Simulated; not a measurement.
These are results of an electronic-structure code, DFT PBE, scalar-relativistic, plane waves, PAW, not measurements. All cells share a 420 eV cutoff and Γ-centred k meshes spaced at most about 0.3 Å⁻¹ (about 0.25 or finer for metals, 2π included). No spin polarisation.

Each guess is relaxed in cell and atoms at zero pressure, on a coarse mesh first where it starts far from rest and then on a converged one. The steps can't lower the symmetry of the start, but it can rise. Energies are static (0 K, no zero-point motion).

Two unrelaxed guesses for Ga2SnAs2:

A.

```yaml
crystal:
  lattice:
    - [4.56631, 0.00000, 0.00000]
    - [0.00000, 4.56631, 0.00000]
    - [0.00000, 0.00000, 6.15090]
  atoms:
    - { symbol: Ga, position: [0.50000, 0.50000, 0.19907] }
    - { symbol: Ga, position: [0.50000, 0.50000, 0.80093] }
    - { symbol: Sn, position: [0.00000, 0.00000, 0.00000] }
    - { symbol: As, position: [0.00000, 0.50000, 0.50000] }
    - { symbol: As, position: [0.50000, 0.00000, 0.50000] }
```

B.

```yaml
crystal:
  lattice:
    - [-2.29558, 2.29558, 5.35892]
    - [2.29558, -2.29558, 5.35892]
    - [2.29558, 2.29558, -5.35892]
  atoms:
    - { symbol: Ga, position: [0.37500, 0.37500, 0.00000] }
    - { symbol: Ga, position: [0.62500, 0.62500, 0.00000] }
    - { symbol: Sn, position: [0.00000, 0.00000, 0.00000] }
    - { symbol: As, position: [0.75000, 0.25000, 0.50000] }
    - { symbol: As, position: [0.25000, 0.75000, 0.50000] }
```

Problem. Which guess leads to the lower structure, and by how much?

Solution. B ends lower, by 88 meV/atom. A: P4/mmm at 25.7 Å³/atom → P4/mmm at 22.6 Å³/atom; B: I4/mmm at 22.6 Å³/atom → I4/mmm at 22.0 Å³/atom. Counting As atoms around Ga and Sn (those within 1.25 times the shortest such distance or 1.15 times the sum of covalent radii, 1.27 where that leaves under three; the shortest distance is added where it exceeds 1.18 times the sum of covalent radii), the end of A has Ga 4 from 2.9 Å, Sn 8 from 4.3 Å and the end of B has Ga 4, Sn 8 from 3.3 Å. End of A. Conventional cell: a = 3.815 Å, c = 7.753 Å. Ga is surrounded by 4 As at 2.94 Å, 4 Sn at 3.16 Å, 1 Ga at 3.29 Å and 4 Ga at 3.82 Å; Sn is surrounded by 8 Ga at 3.16 Å; As is surrounded by 4 As at 2.70 Å and 4 Ga at 2.94 Å. End of B. Conventional cell: a = 4.988 Å, c = 8.822 Å. Ga has 1 Ga at 2.50 Å, 4 As at 2.67 Å and 1 Sn at 3.16 Å; Sn has 2 Ga at 3.16 Å and 8 As at 3.33 Å; around As lie 4 Ga at 2.67 Å and 4 Sn at 3.33 Å.

Ends held by symmetry can be saddle points. Even the lowest of the cells shown lies +0.07 eV/atom against the elements. Some types were kept out of the candidates beforehand, so the set may lack a known form.
